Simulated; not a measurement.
# Computed properties of ReSe₂

```xyz
3
Lattice="0.0000 3.0429 3.0429 3.0429 0.0000 3.0429 3.0429 3.0429 0.0000" Properties=species:S:1:pos:R:3 pbc="T T T"
Re    0.0000    0.0000    0.0000
Se    1.5214    1.5214    1.5214
Se    4.5643    4.5643    4.5643
```

Atoms are numbered in the order listed.

The conventional cell has a = 6.086 Å, b = 6.086 Å, c = 6.086 Å, α = 90.00°, β = 90.00°, γ = 90.00°. Re (atom 1) is surrounded by 8 Se at 2.64 Å. Se (atom 2) has 4 Re at 2.64 Å as nearest neighbours.

The cell was built from the fluorite type and relaxed in the same program, and has space group Fm-3m; it needn't be a known or the stable phase.

Spin polarisation is left out, and whether a magnetic state lies lower isn't shown here.

No spin–orbit coupling, which matters for the heavy atoms here.

All numbers are computed: DFT, PBE, all-electron LAPW, scalar-relativistic; DFT, PBE, PAW with the program's default frozen-core files, scalar-relativistic.

For LAPW: a Γ-centred 10×10×10 k mesh, Fermi–Dirac smearing of 0.03 eV, basis error target 0.5 meV/atom, no spin polarisation. PAW takes a cutoff of 420 eV at this cell. The runs share mesh, smearing and spin set-up. Values come from LAPW unless marked.

```yaml
Density_of_states_at_the_Fermi_level_0.2_eV_bin: 3.10 states/eV per cell
Bader_charges_from_the_PAW_run: Re1 +0.65, Se2 -0.32 e
Volume_per_atom: 18.78 Å³
Pressure_at_this_cell: 0.4 kbar
```

Problem. Predict this quantity. Löwdin charges (with 0.25 e of the cell spilling out of the atomic basis, so their sizes and signs hang on that basis).

Solution. Re1 0.21, Se2 0.02 e.

Problem. Band gap: what does the calculation give?

Solution. none: with an odd electron count and no spin polarisation the bands can't all be full, a metal in this set-up (spin order or a larger cell could open a gap).

Of two timed runs behind this (inputs of 3 atoms), the shorter needed 21 s of wall time and the longer 38 s, on one thread of Intel Xeon Platinum 8559C (Emerald Rapids). Launch command: `dft run input.yaml --threads 1 --pin off --max-ram 3072MiB --backend cpu --events-out ev --progress --plain --runs-dir out`. The hosts were shared with other jobs. The program was a development build.
